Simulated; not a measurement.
The calculation used DFT PBE, scalar-relativistic, plane waves, PAW. All cells share a 420 eV cutoff and Γ-centred k meshes spaced about 0.3 Å⁻¹ or finer (0.25 for metals, 2π included). No spin polarisation.

These are static total energies at zero pressure.

Compare these two cells of ScGa₂N₃, each relaxed at this level.

A.

```yaml
crystal:
  lattice:
    - [3.29527, 0.00000, 0.00000]
    - [-1.64764, 2.85379, 0.00000]
    - [0.00000, 0.00000, 8.11281]
  atoms:
    - { symbol: Sc, position: [0.00000, 0.00000, 0.99838] }
    - { symbol: Ga, position: [0.66667, 0.33333, 0.66165] }
    - { symbol: Ga, position: [0.33333, 0.66667, 0.34037] }
    - { symbol: N, position: [0.66667, 0.33333, 0.90449] }
    - { symbol: N, position: [0.00000, 0.00000, 0.26127] }
    - { symbol: N, position: [0.33333, 0.66667, 0.58383] }
```

B.

```yaml
crystal:
  lattice:
    - [5.00254, -2.88713, 0.00000]
    - [5.00254, 2.88713, 0.00000]
    - [0.00000, 0.00000, 5.24379]
  atoms:
    - { symbol: Sc, position: [0.17516, 0.82484, 0.00605] }
    - { symbol: Sc, position: [0.82484, 0.17516, 0.50605] }
    - { symbol: Ga, position: [0.50372, 0.83597, 0.49784] }
    - { symbol: Ga, position: [0.49628, 0.16403, 0.99784] }
    - { symbol: Ga, position: [0.16403, 0.49628, 0.49784] }
    - { symbol: Ga, position: [0.83597, 0.50372, 0.99784] }
    - { symbol: N, position: [0.52062, 0.83126, 0.12178] }
    - { symbol: N, position: [0.16874, 0.47938, 0.12178] }
    - { symbol: N, position: [0.82007, 0.17993, 0.09972] }
    - { symbol: N, position: [0.47938, 0.16874, 0.62178] }
    - { symbol: N, position: [0.83126, 0.52062, 0.62178] }
    - { symbol: N, position: [0.17993, 0.82007, 0.59972] }
```

**Question.** Which is lower in energy, and by how much?

**Answer.** B is lower, by 42 meV/atom. A has Sc and Ga ordered on zinc blende sites, space group P3m1 (No. 156), 12.7 Å³/atom and a gap of 1.88 eV on its mesh; B has Sc and Ga ordered on wurtzite sites, space group Cmc2_1 (No. 36), 12.6 Å³/atom and a gap of 2.92 eV. Counting N atoms around Ga and Sc (those within 1.25 times the shortest such distance or 1.15 times the sum of covalent radii, 1.27 where that leaves under three), A and B both have Sc 4, Ga 4. Both come from trial cells of a structure search.

Kohn–Sham gaps at this level usually fall short of measured ones. With atoms moved at random, A and B came back.

Wall time of the runs, where recorded: PBE cell relaxation (2 runs, 6 to 12 atoms), 78 s to 4.7 min each on one thread; PBE phonon run, 15 min on 3 threads. They ran on AMD EPYC 7R43 (Zen 3). Launch command of the longest: `dft run input.yaml --threads 3 --pin off --max-ram 7680MiB --backend cpu --events-out ev --progress --plain --runs-dir out`. The times give a sense of scale, and aren't a controlled comparison. The hosts were shared, and the program was a development build.
